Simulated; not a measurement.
Level: PBE, no spin polarisation; 420 eV; 10×10×8 Γ-centred mesh; fermi-dirac occupations (width 0.1 eV); the program, fixed geometry.

Computed maps in the lattice plane spanned by a (left to right, 3.81 Å, 12 points from zero) and b (bottom to top, 3.81 Å, 12 points from zero), 120° apart, at height 0.500 along c. The fields are smooth PAW ones with compensation charges, not the true ones near nuclei.

Valence density. Digits on a logarithmic scale: 0 up to 0.03 e/Å³, each further digit a factor of 1.6, 9 from 1.3 e/Å³ up:
```
445677776544
456799976544
567999976555
679999976666
779999777777
779997779997
777777799997
666667999997
555567999976
444567999765
444567777654
344567776544
```

Question: The cell is LuGe₂. Which atoms lie within 0.2 Å of this plane, and where (fractions of a and b)?

Answer: Ge at (0.33, 0.67), Ge at (0.67, 0.33). The whole cell:
```
Lu Ge
1.0
     3.81379    0.00000    0.00000
    -1.90690    3.30285    0.00000
     0.00000    0.00000    4.11889
Lu Ge
1 2
Direct
  0.00000 0.00000 0.00000
  0.33330 0.66670 0.50000
  0.66660 0.33330 0.50000
```

Origin: a known structure type with other elements, at an estimated volume, so it need not be a known compound. Caveats: atoms or cell far from equilibrium.

The run behind this (3 atoms in its input) took 35 s (wall time) on one thread (processor not recorded). The program was a development build.
